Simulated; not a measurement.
Trial structures of MgCd3Se4: starts and ends

The calculation used an electronic-structure code, DFT PBE, scalar-relativistic, plane waves, PAW. All cells share a 420 eV cutoff and Γ-centred k meshes spaced at most about 0.3 Å⁻¹ (about 0.25 or finer for metals, 2π included). No spin polarisation in the final relaxations.

Each guess was relaxed in cell and atoms at zero pressure, within the symmetry of its start. All energies are static (0 K, no zero-point motion). Coordination counts Se atoms around Cd and Mg (those within 1.25 times the shortest such distance or 1.15 times the sum of covalent radii). For orderings, «n of Z unlike» gives the unlike atoms among the Z nearest shared sites at the start, averaged over those sites.

```csv
guess,made from,start group,V start (Å³/atom),end group,V end (Å³/atom),coordination at the end,gap on mesh (eV),E over the lowest end (meV/atom)
1,"Mg/Cd on rock salt sites, 6.0 of 12 unlike",Pm-3m,25.3,?,?,?,?,?
2,"Mg/Cd on rock salt sites, 4.0 of 12 unlike",P4/mmm,25.3,P4/mmm,23.0,"Mg 6, Cd 6",0,123
3,"Mg/Cd on zinc blende sites, 6.0 of 12 unlike",P-43m,25.3,P-43m,29.0,"Mg 4, Cd 4",0.99,0
4,"Mg/Cd on rock salt sites, 6.0 of 12 unlike",I4/mmm,25.3,I4/mmm,23.0,"Mg 6, Cd 6",0,124
```

Guess 1 as it starts:

```xyz
8
Lattice="5.8677 0.0000 0.0000 0.0000 5.8677 0.0000 0.0000 0.0000 5.8677" Properties=species:S:1:pos:R:3 pbc="T T T"
Mg    0.0000    0.0000    0.0000
Cd    2.9338    0.0000    2.9338
Cd    2.9338    2.9338    0.0000
Cd    0.0000    2.9338    2.9338
Se    0.0000    2.9338    0.0000
Se    2.9338    2.9338    2.9338
Se    0.0000    0.0000    2.9338
Se    2.9338    0.0000    0.0000
```

**Question.** Predict the end of this guess and its energy over the lowest end.

**Answer.** It ends in Mg and Cd ordered on rock salt sites, space group Pm-3m (No. 221), with a = 5.693 Å, 23.1 Å³/atom and no gap. It lies 125 meV/atom over the lowest end, within the noise of guess 4 and so the highest of the set. Counting Se atoms around Cd and Mg, this end has Mg 6, Cd 6 and the lowest (guess 3) has Mg 4, Cd 4.

```
Mg Cd Se
1.0
     5.69250    0.00000    0.00000
     0.00000    5.69250    0.00000
     0.00000    0.00000    5.69250
Mg Cd Se
1 3 4
Direct
  0.00000 0.00000 0.00000
  0.50000 0.00000 0.50000
  0.50000 0.50000 0.00000
  0.00000 0.50000 0.50000
  0.00000 0.50000 0.00000
  0.50000 0.50000 0.50000
  0.00000 0.00000 0.50000
  0.50000 0.00000 0.00000
```

Formation energies are uncorrected and refer to the elements' standard structures at the same level.

**Question.** Is the lowest end bound against the elements?

**Answer.** Yes: its formation energy is −0.786 eV/atom. It lies below the elements, which doesn't yet make it stable against other compounds or structures.

For metals, differences of a few meV/atom aren't resolved. Kohn–Sham gaps at this level usually fall short of measured ones. The zero gap of P4/mmm, I4/mmm, Pm-3m may come from the functional, which often closes small gaps. The reference form of Se is held partly by dispersion forces, which this level lacks. Cells relaxed within their symmetry can be saddle points. A lower structure may well exist outside this small set. Some types were kept out of the candidates beforehand, so the set may lack a known form.

Run times: 4 of the runs behind this (PBE cell relaxation; inputs of 8 atoms) took 65 s to 4.9 min of wall time each, on one thread of Arm Neoverse V2. Launch command: `dft run input.yaml --threads 1 --pin off --max-ram 2560MiB --backend cpu --events-out ev --progress --plain --runs-dir out`. The hosts were shared with other jobs. The program was a development build.
